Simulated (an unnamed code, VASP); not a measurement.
**Two plane-wave programs on TlBr**

INCAR

```
SYSTEM = TlBr
  PREC = Accurate
  ENCUT = 520
  EDIFF = 1E-6
  ISMEAR = 0
  SIGMA = 0.02
  LREAL = .FALSE.
  LASPH = .TRUE.
  NELM = 60
  ALGO = Fast
  ISIF = 2
  LWAVE = .FALSE.
  LCHARG = .FALSE.
  GGA = PE
  NBANDS = 17
```

KPOINTS

```
Automatic mesh
0
G
  8 8 8
  0 0 0
```

POSCAR

```
TlBr
1.0
    0.0000000000      3.3879000000      3.3879000000
    3.3879000000      0.0000000000      3.3879000000
    3.3879000000      3.3879000000      0.0000000000
Tl Br
1 1
Direct
    0.0000000000      0.0000000000      0.0000000000
    0.5000000000      0.5000000000      0.5000000000
```

Input for the unnamed code:

```yaml
crystal:
  lattice:
    - [0.0, 3.3879, 3.3879]
    - [3.3879, 0.0, 3.3879]
    - [3.3879, 3.3879, 0.0]
  atoms:
    - { symbol: Tl, position: [0.0, 0.0, 0.0] }
    - { symbol: Br, position: [0.5, 0.5, 0.5] }
basis:
  ecutwfc: 420
kpoints:
  mp_grid: { grid: [8, 8, 8] }
hamiltonian:
  xc: pbe
scf:
  occupations: { method: gaussian, width: 0.02 }
output:
  forces: true
  stress: true
  eigenvalues: true
```

Alike in both runs: task single point; functional PBE; k mesh 8 × 8 × 8; occupations gaussian, width 0.02 eV; no spin polarisation.

|  | VASP | unnamed code |
| --- | --- | --- |
| version | VASP 6.6.1 | unnamed code |
| potentials or method | VASP PAW PBE potentials, release 64 (Tl_d, Br) | scalar-relativistic, plane waves, PAW |
| plane-wave cutoff (eV) | 520 | 420 |
| valence electrons in the cell | 20 | 20 |

```tsv
	VASP	unnamed code	unnamed code less VASP
gap on the k mesh at the Fermi level (eV)	2.31	2.31	-0.006
least direct gap on the mesh (eV)	2.31	2.31	-0.006
pressure (GPa)	0.0	0.0	+0.04
```

Caveats: spin-orbit coupling is left out, which as a rule narrows the gap of such compounds by several tenths of an eV. As with any semilocal functional, this PBE gap is likely too small. A k mesh can miss the band edges.

Cost of the runs:

- unnamed code: 3.8 s of wall time on 1 thread of an Arm Neoverse N1, started by `dft run input.yaml --threads 1 --pin off --max-ram 1228MiB --backend cpu --events-out ev --progress --plain --runs-dir out`.

Each time is that of a single run on a host shared with other jobs, which can slow it. A run may also have computed things that aren't shown. The unnamed code was a development build. These times show the scale of the cost.
